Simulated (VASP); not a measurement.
# InGaN₂ (ordered alloy on zincblende lattice): a LDA single-point calculation in VASP

INCAR

```
NSW = 0
EDIFF = 1E-7
NELM = 120
GGA = CA
PREC = Accurate
LASPH = .TRUE.
LCHARG = .FALSE.
ENCUT = 520
ISIF = 2
ISMEAR = 0
LREAL = .FALSE.
LWAVE = .FALSE.
IBRION = -1
NBANDS = 26
SIGMA = 0.01
```

KPOINTS

```
KPOINTS created by Atomic Simulation Environment
0
Gamma
8 8 8
0 0 0
```

KPOINTS_OPT

```
special points
9
Reciprocal
0.0000000000 0.0000000000 0.0000000000 1
0.5000000000 0.0000000000 0.0000000000 1
0.5000000000 0.1871544208 -0.1871544208 1
0.8128455792 0.5000000000 0.1871544208 1
0.5000000000 0.5000000000 0.5000000000 1
0.3435772104 0.0000000000 -0.3435772104 1
0.6564227896 0.3435772104 0.0000000000 1
0.5000000000 0.5000000000 0.0000000000 1
0.6564227896 0.6564227896 0.1871544208 1
```

POSCAR

```
Ga In N
 1.0000000000000000
     1.6771431273438184    0.9682990360414843    5.5235296960163058
    -1.6771431273438184    0.9682990360414843    5.5235296960163058
     0.0000000000000000   -1.9365980720829685    5.5235296960163058
 Ga  In  N
   1   1   2
Cartesian
  1.6771431273438184  0.9682990360414842  5.5064227419356051
 -0.0000000000000000  0.0000000000000000  8.2765421041966842
 -0.0000000000000000 -0.0000000000000000  6.1048101186065225
  0.0000000000000001 -0.0000000000000001 14.6342856353631028
```

VASP ran with the recommended LDA PAW datasets (36 valence electrons in the cell).

Command

```
mpirun -np 1 vasp_std
```

OSZICAR

```
N       E                     dE             d eps       ncg     rms          rms(c)
DAV:   1     0.302657440497E+03    0.30266E+03   -0.17934E+04  3692   0.223E+03
DAV:   2     0.100962641029E+02   -0.29256E+03   -0.27795E+03  3630   0.460E+02
DAV:   3    -0.286426428161E+02   -0.38739E+02   -0.38022E+02  3890   0.153E+02
DAV:   4    -0.301981955656E+02   -0.15556E+01   -0.15444E+01  4234   0.317E+01
DAV:   5    -0.302406835368E+02   -0.42488E-01   -0.42444E-01  4304   0.520E+00    0.132E+01
DAV:   6    -0.260261887690E+02    0.42145E+01   -0.12161E+01  5754   0.515E+01    0.791E+00
DAV:   7    -0.260321525310E+02   -0.59638E-02   -0.13862E+00  3698   0.957E+00    0.287E+00
DAV:   8    -0.259836882635E+02    0.48464E-01   -0.13811E-01  5200   0.348E+00    0.115E+00
DAV:   9    -0.259678391714E+02    0.15849E-01   -0.16730E-02  5530   0.213E+00    0.389E-01
DAV:  10    -0.259665429513E+02    0.12962E-02   -0.30475E-03  4872   0.506E-01    0.171E-01
DAV:  11    -0.259665270886E+02    0.15863E-04   -0.14759E-03  4924   0.316E-01    0.768E-02
DAV:  12    -0.259664943662E+02    0.32722E-04   -0.11136E-04  5136   0.109E-01    0.358E-02
DAV:  13    -0.259664935451E+02    0.82114E-06   -0.34800E-05  4914   0.488E-02    0.101E-02
DAV:  14    -0.259664935326E+02    0.12450E-07   -0.23806E-06  4792   0.231E-02    0.284E-03
DAV:  15    -0.259664935273E+02    0.52714E-08   -0.17099E-07  2468   0.502E-03
   1 F= -.25966494E+02 E0= -.25966494E+02  d E =-.156243E-26
       N       E                     dE             ncg
DAV:   1     0.525861728687E+04   -0.89668E+04      510
DAV:   2     0.267259559623E+04   -0.25860E+04      508
DAV:   3     0.235822610490E+04   -0.31437E+03      538
DAV:   4     0.234648541790E+04   -0.11741E+02      610
DAV:   5     0.234613216768E+04   -0.35325E+00      660
DAV:   6     0.234612036304E+04   -0.11805E-01      642
DAV:   7     0.234612009727E+04   -0.26576E-03      668
DAV:   8     0.234612008812E+04   -0.91529E-05      632
DAV:   9     0.234612008800E+04   -0.12472E-06      500
DAV:  10     0.234612008799E+04   -0.97193E-08      424
```

From OUTCAR

```
k-points           NKPTS =     65   k-points in BZ     NKDIM =     65   number of bands    NBANDS=     26

   NELECT =      36.0000    total number of electrons

   dimension x,y,z NGX =    48 NGY =   48 NGZ =   48
   dimension x,y,z NGXF=    96 NGYF=   96 NGZF=   96

  energy-cutoff  :      520.00
  volume of cell :       53.82
      direct lattice vectors                 reciprocal lattice vectors
     1.677143127  0.968299036  5.523529696     0.298126017  0.172123136  0.060347885
    -1.677143127  0.968299036  5.523529696    -0.298126017  0.172123136  0.060347885
     0.000000000 -1.936598072  5.523529696     0.000000000 -0.344246272  0.060347885

 k-points in reciprocal lattice and weights: KPOINTS created by Atomic Simulation Env
   0.00000000  0.00000000  0.00000000       0.002
   0.12500000 -0.00000000  0.00000000       0.012
   0.25000000 -0.00000000  0.00000000       0.012
   0.37500000  0.00000000  0.00000000       0.012
   0.50000000 -0.00000000  0.00000000       0.006
   0.12500000  0.12500000  0.00000000       0.012
   0.25000000  0.12500000  0.00000000       0.023
   0.37500000  0.12500000  0.00000000       0.023
   ...

 E-fermi :   5.9452

 k-point     1 :       0.0000    0.0000    0.0000
  band No.  band energies     occupation
      1      -9.3229      2.00000
      2      -9.0379      2.00000
      3      -7.9004      2.00000
      4      -7.9004      2.00000
      5      -7.8102      2.00000
      6      -7.7417      2.00000
      7      -7.7417      2.00000
      8      -7.4774      2.00000
      9      -7.4774      2.00000
     10      -7.0957      2.00000
     11      -7.0957      2.00000
     12      -5.7957      2.00000
     13      -0.8239      2.00000
     14       4.6896      2.00000
     15       4.6896      2.00000
     16       5.5825      2.00000
     17       5.8737      2.00000
     18       5.8737      2.00000
     19       6.0966      0.00000
     20       9.4203      0.00000
     21      12.9568      0.00000
     22      14.8426      0.00000
     23      14.8426      0.00000
     24      15.5016      0.00000
     25      16.1838      0.00000
     26      16.1838      0.00000

 k-point     2 :       0.1250   -0.0000    0.0000
  band No.  band energies     occupation
      1      -9.2554      2.00000
      2      -9.0162      2.00000
      3      -7.8810      2.00000
      4      -7.8519      2.00000
      5      -7.7919      2.00000
      6      -7.7379      2.00000
      7      -7.7332      2.00000
      8      -7.4354      2.00000
      9      -7.4316      2.00000
     10      -7.1302      2.00000
     11      -7.1010      2.00000
     12      -5.6748      2.00000
     13      -0.6051      2.00000
     14       3.6755      2.00000
     15       4.5125      2.00000
     16       4.5625      2.00000
     17       5.5014      2.00000
     18       5.6468      2.00000
     19       7.3690      0.00000
     20      10.1657      0.00000
     21      12.7201      0.00000
     22      14.1448      0.00000
     23      15.0442      0.00000
     24      15.1807      0.00000
     25      16.0815      0.00000
     26      16.3357      0.00000

 k-point     3 :       0.2500   -0.0000    0.0000
  band No.  band energies     occupation
      1      -9.1835      2.00000
      2      -8.9457      2.00000
      3      -7.8364      2.00000
      4      -7.8203      2.00000
      5      -7.7628      2.00000
      6      -7.7158      2.00000
      7      -7.6266      2.00000
      8      -7.3409      2.00000
      9      -7.3008      2.00000
     10      -7.0965      2.00000
     11      -7.0474      2.00000
     12      -5.3913      2.00000
     13      -0.0561      2.00000
     14       2.1449      2.00000
     15       2.9931      2.00000
     16       4.1280      2.00000
     17       4.9486      2.00000
     18       5.1153      2.00000
     19       8.6483      0.00000
     20      11.0813      0.00000
     21      12.1956      0.00000
     22      13.4877      0.00000
     23      14.3316      0.00000
     24      15.8245      0.00000
     25      15.9468      0.00000
     26      16.7249      0.00000

 k-point     4 :       0.3750    0.0000    0.0000
  band No.  band energies     occupation
      1      -9.2001      2.00000
      2      -8.8802      2.00000
      3      -7.8226      2.00000
      4      -7.7992      2.00000
      5      -7.7721      2.00000
      6      -7.6932      2.00000
      7      -7.4711      2.00000
      8      -7.3304      2.00000
      9      -7.2890      2.00000
     10      -7.0396      2.00000
     11      -6.4115      2.00000
     12      -5.1797      2.00000
     13       0.1138      2.00000
     14       1.3006      2.00000
     15       1.9360      2.00000
     16       3.7974      2.00000
     17       4.0086      2.00000
     18       4.5950      2.00000
     19       9.6254      0.00000
     20      10.7943      0.00000
     21      12.1180      0.00000
     22      12.9771      0.00000
     23      14.4290      0.00000
     24      15.5914      0.00000
     25      16.2433      0.00000
     26      17.0346      0.00000

 k-point     5 :       0.5000   -0.0000    0.0000
  band No.  band energies     occupation
      1      -9.2187      2.00000
      2      -8.8622      2.00000
      3      -7.8260      2.00000
      4      -7.7874      2.00000
      5      -7.7737      2.00000
      6      -7.6800      2.00000
      7      -7.4302      2.00000
      8      -7.3336      2.00000
      9      -7.2840      2.00000
     10      -6.9973      2.00000
     11      -5.8463      2.00000
     12      -5.2877      2.00000
     13      -0.0404      2.00000
     14       0.6344      2.00000
     15       2.6464      2.00000
     16       3.0260      2.00000
     17       3.6769      2.00000
     18       4.3782      2.00000
     19       9.9532      0.00000
     20      10.7233      0.00000
     21      11.8663      0.00000
     22      12.7951      0.00000
     23      14.5434      0.00000
     24      15.5398      0.00000
     25      16.3976      0.00000
     26      17.0671      0.00000

 k-point     6 :       0.1250    0.1250    0.0000
  band No.  band energies     occupation
      1      -9.2523      2.00000
      2      -9.0143      2.00000
      3      -7.8825      2.00000
      4      -7.8553      2.00000
      5      -7.7776      2.00000
      6      -7.7348      2.00000
      7      -7.7342      2.00000
      8      -7.4334      2.00000
      9      -7.4284      2.00000
     10      -7.1336      2.00000
     11      -7.0989      2.00000
     12      -5.7272      2.00000
     13      -0.5286      2.00000
     14       3.6933      2.00000
     15       4.4416      2.00000
     16       4.4729      2.00000
     17       5.5393      2.00000
     18       5.7338      2.00000
     19       7.3602      0.00000
     20      10.1249      0.00000
     21      12.7249      0.00000
     22      14.1031      0.00000
     23      15.0955      0.00000
     24      15.1905      0.00000
     25      16.0916      0.00000
     26      16.3413      0.00000

 k-point     7 :       0.2500    0.1250    0.0000
  band No.  band energies     occupation
      1      -9.1907      2.00000
      2      -8.9646      2.00000
      3      -7.8560      2.00000
      4      -7.8204      2.00000
      5      -7.7554      2.00000
      6      -7.7239      2.00000
      7      -7.6545      2.00000
      8      -7.3933      2.00000
      9      -7.2782      2.00000
     10      -7.1433      2.00000
     11      -7.0807      2.00000
     12      -5.5592      2.00000
     13      -0.0979      2.00000
     14       2.6204      2.00000
     15       3.3496      2.00000
     16       4.1018      2.00000
     17       4.9975      2.00000
     18       5.3928      2.00000
     19       8.3750      0.00000
     20      11.0456      0.00000
     21      12.2813      0.00000
     22      13.6436      0.00000
     23      14.4028      0.00000
     24      15.4916      0.00000
     25      15.8906      0.00000
     26      16.6131      0.00000

 k-point     8 :       0.3750    0.1250    0.0000
  band No.  band energies     occupation
      1      -9.1855      2.00000
      2      -8.8935      2.00000
      3      -7.8222      2.00000
      4      -7.8071      2.00000
      5      -7.7655      2.00000
      6      -7.7086      2.00000
      7      -7.4958      2.00000
      8      -7.3410      2.00000
      9      -7.2712      2.00000
     10      -7.1032      2.00000
     11      -6.6281      2.00000
     12      -5.2738      2.00000
     13       0.2401      2.00000
     14       1.6859      2.00000
     15       2.2231      2.00000
     16       3.5928      2.00000
     17       4.0316      2.00000
     18       4.8186      2.00000
     19       9.5150      0.00000
     20      11.6682      0.00000
     21      12.0502      0.00000
     22      13.0434      0.00000
     23      14.0286      0.00000
     24      14.8745      0.00000
     25      16.3431      0.00000
     26      16.7685      0.00000

 ...

  Total       -1.4962987     -1.4962987     -1.5482228     -0.0000000      0.0000000      0.0000000
  in kB      -44.5431893    -44.5431893    -46.0889134     -0.0000000      0.0000000      0.0000000
  external PRESSURE =     -45.0584307 kB  Pullay stress =       0.0000000 kB

 POSITION                                       TOTAL-FORCE (eV/Angst)
 -----------------------------------------------------------------------------------
      0.00000      0.00000     16.55348         0.000000     -0.000000     -0.000378
      0.00000      0.00000      8.27654         0.000000     -0.000000      0.034698
      0.00000      0.00000      6.10481         0.000000     -0.000000      0.049749
      0.00000      0.00000     14.63429         0.000000      0.000000     -0.084070
 -----------------------------------------------------------------------------------
    total drift:                                0.000000     -0.000000     -0.000372

  FREE ENERGIE OF THE ION-ELECTRON SYSTEM (eV)
  ---------------------------------------------------
  free  energy   TOTEN  =       -25.9664935273 eV

  energy  without entropy=      -25.9664935273  energy(sigma->0) =      -25.96649353
```

```json
{
 "gap between bands v and c": "0.22 eV",
 "least direct gap": "0.22 eV",
 "pressure": "-4.5 GPa",
 "largest force": "0.08 eV/Å"
}
```

Band v is the last that the valence electrons fill when counted band by band, and c is the next.

The run took about 3.8 min on one core of a shared host (Intel Xeon Platinum 8488C) and held 0.33 GiB at most.
